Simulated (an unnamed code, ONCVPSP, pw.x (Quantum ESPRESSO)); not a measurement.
## From atom to crystal: ONCV potential for aluminium

```
Element                 : aluminium
Generator               : ONCVPSP 4.0.1.1 (patched build)
Type                    : optimised norm-conserving Vanderbilt (ONCV)
Functional              : PBEsol
Relativity              : scalar-relativistic
Frozen core             : [Ne]
Valence charge          : 3
Reference configuration : 3s2 3p1
Partial waves           : 3s: rc 1.90 bohr, ncon 3, nbas 6, qcut 3.5 1/bohr, 2 projectors, debl 1.4 Ha; 3p: rc 1.95 bohr, ncon 4, nbas 7, qcut 5 1/bohr, 1 projector; d scattering state at 0.38 Ha: rc 1.70 bohr, ncon 4, nbas 9, qcut 6.6 1/bohr, 2 projectors, debl 1.4 Ha
Local potential         : polynomial inside 1.60 bohr (lpopt 5, dvloc0 0 Ha)
Core correction         : polynomial model core, fcfact 0.65
```

Crystal test: fcc Al in pw.x 7.5, no spin, 14³ k-points, Fermi–Dirac smearing 0.01 Ry, cutoffs 50/200 Ry. The lattice is a test structure that the element need not adopt, and mesh and smearing are coarse.

pw.x input:

```
&control
  calculation='scf', prefix='x', pseudo_dir='./', outdir='./tmp', tstress=.true., disk_io='none'
/
&system
  ibrav=0, nat=1, ntyp=1, ecutwfc=50, ecutrho=200, nbnd=8,
  occupations='smearing', smearing='fd', degauss=0.01
/
&electrons
  conv_thr=1e-09, mixing_beta=0.4, electron_maxstep=70
/
ATOMIC_SPECIES
Al 1.0 Al.UPF
CELL_PARAMETERS angstrom
  0.00000000 2.00858807 2.00858807
  2.00858807 0.00000000 2.00858807
  2.00858807 2.00858807 0.00000000
ATOMIC_POSITIONS crystal
Al 0.0000 0.0000 0.0000
K_POINTS automatic
14 14 14 0 0 0
```

```bash
pw.x < Al.scf.in > Al.scf.out
```

Problem. How does the run end?

Solution. It converges; the pressure is -0.79 GPa against -0.16 GPa from all-electron LAPW.  The log shows:

```
Message from routine setup:
     using ibrav=0 with symmetry is DISCOURAGED, use correct ibrav instead
     lattice parameter (alat)  =       5.3679  a.u.
     unit-cell volume          =     109.3703 (a.u.)^3
     number of electrons       =         3.00
     number of Kohn-Sham states=            8
     kinetic-energy cutoff     =      50.0000  Ry
     charge density cutoff     =     200.0000  Ry
     scf convergence threshold =      1.0E-09
     Exchange-correlation= PBESOL
     number of k points=   104  Fermi-Dirac smearing, width (Ry)=  0.0100
     iteration #  1     ecut=    50.00 Ry     beta= 0.40
     total energy              =      -6.48258024 Ry
     estimated scf accuracy    <       0.00605494 Ry
     iteration #  2     ecut=    50.00 Ry     beta= 0.40
     total energy              =      -6.48173847 Ry
     estimated scf accuracy    <       0.00195526 Ry
     iteration #  3     ecut=    50.00 Ry     beta= 0.40
     total energy              =      -6.48180725 Ry
     estimated scf accuracy    <       0.00000241 Ry
     iteration #  4     ecut=    50.00 Ry     beta= 0.40
     total energy              =      -6.48180941 Ry
     estimated scf accuracy    <          5.9E-09 Ry
     iteration #  5     ecut=    50.00 Ry     beta= 0.40
     the Fermi energy is     8.0338 ev
!    total energy              =      -6.48180942 Ry
     estimated scf accuracy    <          5.8E-10 Ry
     smearing contrib. (-TS)   =      -0.00203192 Ry
     The total energy is F=E-TS. E is the sum of the following terms:
     one-electron contribution =       2.98838284 Ry
     hartree contribution      =       0.00776513 Ry
     xc contribution           =      -4.04030599 Ry
     ewald contribution        =      -5.43561949 Ry
     convergence has been achieved in   5 iterations
          total   stress  (Ry/bohr**3)                   (kbar)     P=       -7.89
     Message from routine punch:
     Nothing written, as per user request (disk_io='none')
```

One of the runs behind this, made with ONCVPSP, took 3.6 s of wall time on one thread of Arm Neoverse V1. Launch command: `oncvpsp.x < Al.dat > Al.out`. The host was shared with other jobs, which can slow a run.
